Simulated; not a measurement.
Level of theory: DFT PBE, scalar-relativistic, plane waves, PAW. All cells share a 420 eV cutoff and Γ-centred k meshes spaced at most about 0.3 Å⁻¹ (about 0.25 or finer for metals, 2π included). No spin polarisation.

Temperature and zero-point effects are left out.

Two relaxed structures of Zn2SiN2:

A.

```yaml
crystal:
  lattice:
    - [4.31711, 0.00000, 0.00000]
    - [-2.15856, 3.73873, 0.00000]
    - [0.00000, 0.00000, 10.58222]
  atoms:
    - { symbol: Zn, position: [0.33333, 0.66667, 0.50000] }
    - { symbol: Zn, position: [0.66667, 0.33333, 0.50000] }
    - { symbol: Si, position: [0.00000, 0.00000, 0.50000] }
    - { symbol: N, position: [0.00000, 0.00000, 0.05209] }
    - { symbol: N, position: [0.00000, 0.00000, 0.94791] }
```

B.

```yaml
crystal:
  lattice:
    - [1.43236, 0.82697, 7.74492]
    - [-1.43236, 0.82697, 7.74492]
    - [0.00000, -1.65395, 7.74492]
  atoms:
    - { symbol: Zn, position: [0.71039, 0.71039, 0.71039] }
    - { symbol: Zn, position: [0.28961, 0.28961, 0.28961] }
    - { symbol: Si, position: [0.50000, 0.50000, 0.50000] }
    - { symbol: N, position: [0.20821, 0.20821, 0.20821] }
    - { symbol: N, position: [0.79179, 0.79179, 0.79179] }
```

Problem. Which would you expect to be lower, and how large is the difference?

Solution. B is lower, by 0.56 eV/atom. A has space group P6/mmm (No. 191), 34.2 Å³/atom and no gap on its mesh; B has space group R-3m (No. 166), 11.0 Å³/atom and no gap. The shortest distance is 1.10 Å (N–N) in A and 1.89 Å (Zn–N) in B. A holds N–N pairs as short as in free N₂ molecules (shortest 1.10 Å); in B the shortest N–N distance is 2.54 Å. In A, Zn is surrounded by 3 Zn at 2.49 Å and 3 Si at 2.49 Å; Si is surrounded by 6 Zn at 2.49 Å; around N lies 1 N at 1.10 Å. In B, Zn is surrounded by 1 N at 1.89 Å; Si has 6 N at 1.91 Å; N is surrounded by 1 Zn at 1.89 Å and 3 Si at 1.91 Å. Both come from invented guesses.

Weakly bound directions are ill-defined at this level, which has no dispersion term (P6/mmm), and this can change margins and order among such cells. Cells relaxed within their symmetry can be saddle points.
